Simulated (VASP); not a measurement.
The system is Li3Sb.

```
CELL_PARAMETERS angstrom
0.00000 3.27168 3.27168
3.27168 0.00000 3.27168
3.27168 3.27168 0.00000
ATOMIC_POSITIONS crystal
Li 0.25000 0.25000 0.25000
Li 0.75000 0.75000 0.75000
Li 0.50000 0.50000 0.50000
Sb 0.00000 0.00000 0.00000
```

The cell was built by a generator and needn't be a form met in nature.

Base run:

```yaml
Program: VASP 6.6.1
Functional: r2SCAN
Potentials_or_basis: VASP PAW PBE potentials, release 64 (Li_sv, Sb)
Cutoff: 520 eV
k_mesh: 6 × 6 × 6
Occupations: gaussian, width 0.01 eV
Spin: no spin polarisation
```

Its results: band gap on the k mesh 1.15 eV, indirect (least direct gap 3.13 eV).

Problem. The run is repeated on the same cell with these changes: functional from r2SCAN to PBE. What comes out?

Solution. Band gap on the k mesh 0.72 eV, indirect (least direct gap 2.33 eV).

r2SCAN gives the wider gap, since meta-GGAs in the generalised Kohn-Sham scheme recover part of the derivative discontinuity.

Caveats: spin-orbit coupling is left out, which moves the levels of the heavy elements.

A k mesh can miss the band edges.

Wall times with 4 atoms in the input: PBE single point, 13 s; r2SCAN single point, 75 s. They ran on one MPI rank of AMD EPYC 9R45 (Zen 5). Launch command: `mpirun -np 1 vasp_std > vasp.out`. The times give a sense of scale, and aren't a controlled comparison. The hosts were shared with other jobs, which can slow a run.
